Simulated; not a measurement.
This trial cell of Be2Se3 was written down by chemical analogy (P-4m2, No. 115). Its size is a guess.

```
CELL_PARAMETERS angstrom
3.60000 0.00000 0.00000
0.00000 3.60000 0.00000
0.00000 0.00000 7.50000
ATOMIC_POSITIONS crystal
Be 0.00000 0.50000 0.16700
Be 0.50000 0.00000 0.83300
Se 0.00000 0.00000 0.00000
Se 0.50000 0.50000 0.66000
Se 0.50000 0.50000 0.34000
```

Computed with DFT PBE, scalar-relativistic, plane waves, PAW. Cutoff 420 eV, Gaussian smearing, Γ-centred meshes. Cell and atoms relax first on a coarse mesh, the cell is then made exact in the group found at 0.06 to 0.08 Å, and last on a converged mesh; the steps can't lower the symmetry of their start. No spin polarisation.

A guess keeps its type if space group and coordination stay and the shape of the cell changes little (axis ratios within about 15 %, angles within 6°); the volume may change.

Task: Does it keep its structure type, or change into something else?

Result: It keeps its type. The symmetry stays P-4m2 (No. 115). The volume per atom grows by 5.8 %, from 19.4 to 20.6 Å³. The shortest distance stays 2.19 Å (Be–Se). The ratio c/a of the conventional cell changes by a factor of 0.91. Counting neighbours within 15 % of an atom's shortest distance, the start has Be 4, Se 3/4 and the end Be 4, Se 3/4.

The last run used an 8×8×4 mesh (in the run's order of axes) for its 5-atom cell and Gaussian smearing of 0.10 eV. Symmetry constrained the relaxation, so the result can be a saddle point. Another cell of the same search, in P1, lies 45 meV/atom lower, so this cell isn't the stable form at this level.

In counts of neighbours, a slash parts the counts of unlike sites.

Run times: 3 of the runs behind this (PBE cell relaxation; inputs of 5 to 10 atoms) took 14 s to 13 min of wall time each, on one thread of Intel Xeon Platinum 8488C (Sapphire Rapids). Launch command: `dft run input.yaml --threads 1 --pin off --max-ram 2560MiB --backend cpu --events-out ev --progress --plain --runs-dir out`. The hosts were shared, so the times are rough. The program was a development build.
